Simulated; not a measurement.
A free-standing Janus 2H monolayer of HgClI at its r2SCAN geometry, run in a PAW code at 3 levels of theory. (Calculated; spin-unpolarised; the phase may be known or hypothetical.)

The r2SCANh input:
```yaml
crystal:
  lattice:
    - [4.0011343386, 0.0, 0.0]
    - [-2.0005671693, 3.4650839812, 0.0]
    - [0.0, 0.0, 30.2830101616]
  atoms:
    - { symbol: Hg, position: [0.3333333333, 0.6666666667, 0.3016763847] }
    - { symbol: Cl, position: [0.6666666667, 0.3333333333, 0.35312932] }
    - { symbol: I, position: [0.6666666667, 0.3333333333, 0.2367833367] }
  periodic: [true, true, false]
kpoints:
  mp_grid: { grid: [6, 6, 1] }
  band_path:
    path: [[0.0, 0.0, 0.0], [0.5, 0.0, 0.0], [0.3333333333, 0.3333333333, 0.0]]
    npoints: 1
hamiltonian:
  xc: r2scanh
scf:
  occupations: { method: fixed }
  n_extra_bands: 4
output:
  forces: true
  stress: true
  eigenvalues: true
  write_density: true
  write_potential: true
  elf: true
  volumetric_format: npy
```

Main results, then, where recorded, the levels near the gap in eV from the Fermi energy (columns number the bands from 0), one row a point of the path (Γ, M, K):
```
Crystal: 3 atoms, lattice volume = 419.852 Å³
Symmetry: 6 space group operations
Space group: P3m1 (ITA 156)
```
```
Basis set: ecut = 500 eV, 10773 PW (Γ)
k-points: 7 of 36 (time reversal used)
Exchange kernel: α = 0.1000, full range, Wigner–Seitz truncation, v(0) = 20841.3370 eV·Å³, q-mesh 6×6×1
hybrid outer 1: dexx = +9.822e-4 eV, tail = 8.83e-7 eV
hybrid outer 2: dexx = +5.782e-9 eV, tail = 1.02e-9 eV, Δε = 5.28e-4 eV, ΔF = 1.45e-3 eV/Å
hybrid SCF converged: 2 outer / 10 inner (+5 warm-up)
Free energy (F): -22439.329927 eV
Fermi energy:    -6.829172 eV
--- Forces (eV/Å), atoms counted from 1 ---
  atom   1  Hg      0.00000      0.00000    -0.01213
  atom   2  Cl      0.00000      0.00000    -0.07063
  atom   3  I       0.00000      0.00000      0.08275
--- 2D stress c σ (N/m, compression-positive) ---
       -0.224147       0.000000       0.000000
        0.000000      -0.224147       0.000000
        0.000000       0.000000       0.000000
  P = ½ c Tr σ = -0.2241 N/m
```
```tsv
band_17	band_18	band_19	band_20	band_21	band_22	band_23	band_24
-1.934	-1.879	-1.879	0.000	0.000	1.759	6.112	6.582
-3.265	-3.152	-2.433	-0.955	-0.642	1.915	5.437	7.002
-3.479	-2.968	-2.844	-1.805	-0.812	2.366	5.297	8.415
```

r2SCANh gives a direct gap of 1.76 eV at Γ.

**Question.** Another run on the same cell gave
```
Basis set: ecut = 420 eV, 8261 PW (Γ)
k-points: 7 of 36 (time reversal used)
hybrid outer 1: dexx = +1.698e-2 eV, tail = 5.04e-5 eV
hybrid outer 2: dexx = +5.644e-7 eV, tail = 3.17e-8 eV, Δε = 2.82e-3 eV, ΔF = 1.47e-2 eV/Å
hybrid outer 3: dexx = +6.720e-10 eV, tail = 3.46e-10 eV, Δε = 2.39e-4 eV, ΔF = 2.49e-4 eV/Å
hybrid SCF converged: 3 outer / 16 inner (+5 warm-up)
Free energy (F): -22415.297479 eV
Fermi energy:    -6.795476 eV
--- Forces (eV/Å), atoms counted from 1 ---
  atom   1  Hg      0.00000      0.00000    -0.02007
  atom   2  Cl      0.00000      0.00000    -0.11385
  atom   3  I       0.00000      0.00000      0.13383
--- 2D stress c σ (N/m, compression-positive) ---
       -0.109334       0.000000       0.000000
        0.000000      -0.109334       0.000000
        0.000000       0.000000       0.000000
  P = ½ c Tr σ = -0.1093 N/m
```
```tsv
band_17	band_18	band_19	band_20	band_21	band_22	band_23	band_24
-2.009	-1.972	-1.972	0.000	0.000	1.744	5.751	6.309
-3.375	-3.301	-2.538	-0.989	-0.669	1.925	5.310	6.809
-3.592	-3.063	-2.996	-1.882	-0.838	2.395	5.198	8.233
```
Which level of theory gave it?

**Answer.** It is HSE06, judged by the exchange loop and the size of the gap (a near hybrid could fit too), on 6×6×1; the blocks that differ from the first input, but for the band path:
```yaml
hamiltonian:
  xc: hse06
```
With HSE06 the gap is 1.74 eV and direct, at Γ. The mean stress, -0.1 N/m, is small, and the program warns that its thresholds are loose for a hybrid's stress.

**Question.** Another run on the same cell gave
```
Basis set: ecut = 420 eV, 8261 PW (Γ)
k-points: 7 of 36 (time reversal used)
hybrid outer 1: dexx = +2.600e-2 eV, tail = 7.44e-5 eV
hybrid outer 2: dexx = +1.599e-6 eV, tail = 4.63e-8 eV, Δε = 5.40e-3 eV, ΔF = 3.13e-2 eV/Å
hybrid outer 3: dexx = +1.745e-9 eV, tail = 3.48e-10 eV, Δε = 2.61e-4 eV, ΔF = 5.15e-4 eV/Å
hybrid SCF converged: 3 outer / 15 inner (+5 warm-up)
Free energy (F): -22411.710835 eV
Fermi energy:    -7.148376 eV
--- Forces (eV/Å), atoms counted from 1 ---
  atom   1  Hg      0.00000      0.00000    -0.01983
  atom   2  Cl      0.00000      0.00000    -0.12229
  atom   3  I       0.00000      0.00000      0.14217
--- 2D stress c σ (N/m, compression-positive) ---
       -0.158007       0.000000       0.000000
        0.000000      -0.158007       0.000000
        0.000000       0.000000       0.000000
  P = ½ c Tr σ = -0.1580 N/m
```
```tsv
band_17	band_18	band_19	band_20	band_21	band_22	band_23	band_24
-2.048	-2.008	-2.008	0.000	0.000	2.419	6.386	6.882
-3.427	-3.352	-2.579	-1.014	-0.681	2.620	5.997	7.512
-3.655	-3.111	-3.042	-1.925	-0.858	3.106	5.891	8.951
```
Which level of theory gave it?

**Answer.** It is PBE0, judged by the exchange loop and the size of the gap (a near hybrid could fit too), on 6×6×1; the blocks that differ from the first input, but for the band path:
```yaml
hamiltonian:
  xc: pbe0
```
PBE0 gives a direct gap of 2.42 eV at Γ. The mean stress, -0.2 N/m, is small, and the program warns that its thresholds are loose for a hybrid's stress.

Totals of different functionals can't be compared.

Spin-orbit coupling is left out; in compounds of Pb, Bi, Tl or Hg it can lower a gap by up to about 1 eV, split its edges or invert the bands.

The meshes of the hybrids are coarse, so their gaps aren't converged to the digits shown.

For some runs the program warns that the potential is rough where the density is thin, which bears on empty states near the vacuum.

Wall times with 3 atoms in the input: PBE band structure, 11 s; r2SCAN relaxation, 33 s; PBE relaxation, 63 s; HSE06 single point, 2.5 min; PBE0 single point, 2.6 min; r2SCANh single point, 4.1 min. They ran on 4 threads of Arm Neoverse V2. Launch command: `dft run input.yaml --threads 4 --pin off --max-ram 5529MiB --backend cpu --events-out ev --progress --plain --runs-dir out`. This isn't a like-for-like benchmark. The hosts were shared, and the program was a development build.
